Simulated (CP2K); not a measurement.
Runs of CP2K 2026.2 on TiAs. Symmetry: F-43m, No. 216, cubic system. The conventional cell has a = 5.763 Å, b = 5.763 Å, c = 5.763 Å, α = 90.00°, β = 90.00°, γ = 90.00°. Around Ti (site symmetry -43m) lie 4 As at 2.50 Å. As (site symmetry -43m) is surrounded by 4 Ti at 2.50 Å. The cell was built by a generator and needn't be a form met in nature.

| task | level | potentials or basis | U | k mesh | smearing | NGRIDS | points a segment of the path (NPOINTS) | bands added on the path | CUTOFF of the grids | PLUS_U_METHOD | gap on the mesh (eV) | pressure (GPa) |
| --- | --- | --- | --- | --- | --- | --- | --- | --- | --- | --- | --- | --- |
| band structure | PBEsol | POTENTIAL_UZH Ti GTH-PBE-q12, As GTH-PBE-q5; TZVP-MOLOPT-PBE-GTH basis | - | 8 × 8 × 8 | fermi-dirac 0.05 eV | 4 | 8 | 4 | 450 Ry | - | none | -1.4 |
| band structure | r2SCAN | POTENTIAL_UZH Ti GTH-SCAN-q12, As GTH-SCAN-q5; TZVP-MOLOPT-SCAN-GTH basis | - | 8 × 8 × 8 | fermi-dirac 0.1 eV | 5 | 10 | 4 | 675 Ry | - | none | -1.4 |
| single point | PBE | POTENTIAL_UZH Ti GTH-PBE-q12, As GTH-PBE-q5; TZVP-MOLOPT-PBE-GTH basis | - | 8 × 8 × 8 | fermi-dirac 0.05 eV | 5 | - | - | 450 Ry | - | none | 0.7 |
| single point | PBE+U | GTH_POTENTIALS Ti GTH-PBE-q12, As GTH-PBE-q5; DZVP-MOLOPT-SR-GTH basis | Ti d U = 4.0 eV | 6 × 6 × 6 | fermi-dirac 0.05 eV | 5 | - | - | 450 Ry | MULLIKEN | none | - |
| single point | PBE+U | GTH_POTENTIALS Ti GTH-PBE-q12, As GTH-PBE-q5; DZVP-MOLOPT-SR-GTH basis | Ti d U = 2.0 eV | 6 × 6 × 6 | fermi-dirac 0.05 eV | 5 | - | - | 450 Ry | MULLIKEN | none | - |
| single point | PBE | GTH_POTENTIALS Ti GTH-PBE-q12, As GTH-PBE-q5; DZVP-MOLOPT-SR-GTH basis | - | 6 × 6 × 6 | fermi-dirac 0.05 eV | 5 | - | - | 450 Ry | - | none | 0.5 |
| single point | PBE+U | GTH_POTENTIALS Ti GTH-PBE-q12, As GTH-PBE-q5; DZVP-MOLOPT-SR-GTH basis | Ti d U = 8.0 eV | 6 × 6 × 6 | fermi-dirac 0.05 eV | 5 | - | - | 450 Ry | MULLIKEN | none | - |
| single point | PBE+U | GTH_POTENTIALS Ti GTH-PBE-q12, As GTH-PBE-q5; DZVP-MOLOPT-SR-GTH basis | Ti d U = 6.0 eV | 6 × 6 × 6 | fermi-dirac 0.05 eV | 5 | - | - | 450 Ry | MULLIKEN | none | - |
| band structure | LDA | GTH_POTENTIALS Ti GTH-PADE-q12, As GTH-PADE-q5; TZVP-MOLOPT-PBE-GTH basis | - | 8 × 8 × 8 | fermi-dirac 0.05 eV | 5 | 6 | 2 | 450 Ry | - | none | (a) |

Alike in all rows: no spin polarisation; cell as given.

Problem. Estimate the missing entries.

Solution. (a) -4.8.

Caveats: the basis of atomic orbitals isn't converged, which shifts pressures, moduli and gaps; this program's U acts on Mulliken populations of all basis functions of the shell, so it isn't the U of plane-wave codes (some runs); energies scatter by some meV and the pressure isn't listed (some runs); U without spin polarisation on a metal has little footing (some runs); the U is typed as a test and isn't derived for this compound (some runs); the potentials were made for another functional, which shifts forces and pressure (some runs).

A k mesh can miss the band edges, and the runs leave out spin-orbit coupling on As.

A gap of «none» marks a metal or a gap under the smearing width.

Not every run made on this cell is shown here.

Wall times with 2 atoms in the input: LDA band structure, 31 s; PBE+U single point (4 runs), 35 to 40 s each; PBE single point (2 runs), 30 to 42 s each; PBEsol band structure, 38 s; r2SCAN band structure, 99 s. They ran on one thread of Arm Neoverse V1 or Arm Neoverse V2. Launch command of the longest: `OMP_NUM_THREADS=1 cp2k.psmp -i tias_bands.inp -o tias_bands.out`. The times give a sense of scale, and aren't a controlled comparison. The hosts were shared with other jobs, which can slow a run.
